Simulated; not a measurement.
# CoP (zincblende structure)

Computed with an electronic-structure code (plane waves, PAW, 420 eV cutoff): PBE, scalar-relativistic, collinear spin, Γ-centred 12×12×12 mesh, 0.05 eV Gaussian smearing; PAW files: the program's generated set soft_2.

```xyz
2
Lattice="0.0000 2.4847 2.4847 2.4847 0.0000 2.4847 2.4847 2.4847 0.0000" Properties=species:S:1:pos:R:3 pbc="T T T"
Co    0.0000    0.0000    0.0000
P     1.2423    1.2423    1.2423
```

This is a trial structure; measured cells of the compound in the Crystallography Open Database are in space group Pnma.

Magnetic state: non-magnetic, site spin moments none.

The cell above was scaled in volume, its shape and atoms being fixed by the lattice's symmetry. Energies are counted from the cell above.

```tsv
V (Å³/atom)	ΔE (meV/atom)	P (GPa)
14.50	21.4	8.6
14.73	11.0	6.0
15.03	2.7	2.8
15.34	0.0	0.0
15.65	2.5	-2.5
15.95	9.6	-4.8
16.41	?	?
16.87	53.9	-10.3
```

(1) Fill in the withheld row.

(2) What do the points give for the equilibrium volume, the bulk modulus and its pressure derivative (third-order Birch–Murnaghan)?

Answers:

(1) ΔE (meV/atom): 27.8, P (GPa): -7.8.

(2) V0 = 15.34 Å³/atom, B0 = 134 GPa, B0′ = 4.5.

B0·V0 = 133.8 GPa × 15.34 Å³ = 12.81 eV/atom sets the scale: near the minimum ΔE ≈ ½ B0 V0 x², with x = V/V0 − 1, and a pressure of 1.3 GPa squeezes the volume by about 1 %. At the ends of the curve: x = −5.5 % predicts 19.3 meV/atom and the run gives 21.4; x = +10.0 % predicts 64.1 meV/atom and the run gives 53.9. Compression costs more and expansion less than the parabola says, since the crystal stiffens as it shrinks; B0′ measures that. The run is a metal.

Timing: 8 of the runs behind this (inputs of 2 atoms) took 4.7 to 22 s of wall time each (median 5.4 s), on 2 threads of Arm Neoverse V2. Launch command: `dft run input.yaml --threads 2 --pin off --max-ram 2662MiB --backend cpu --events-out ev --progress --plain --runs-dir out`. The hosts were shared, so the times are rough. The program was a development build.
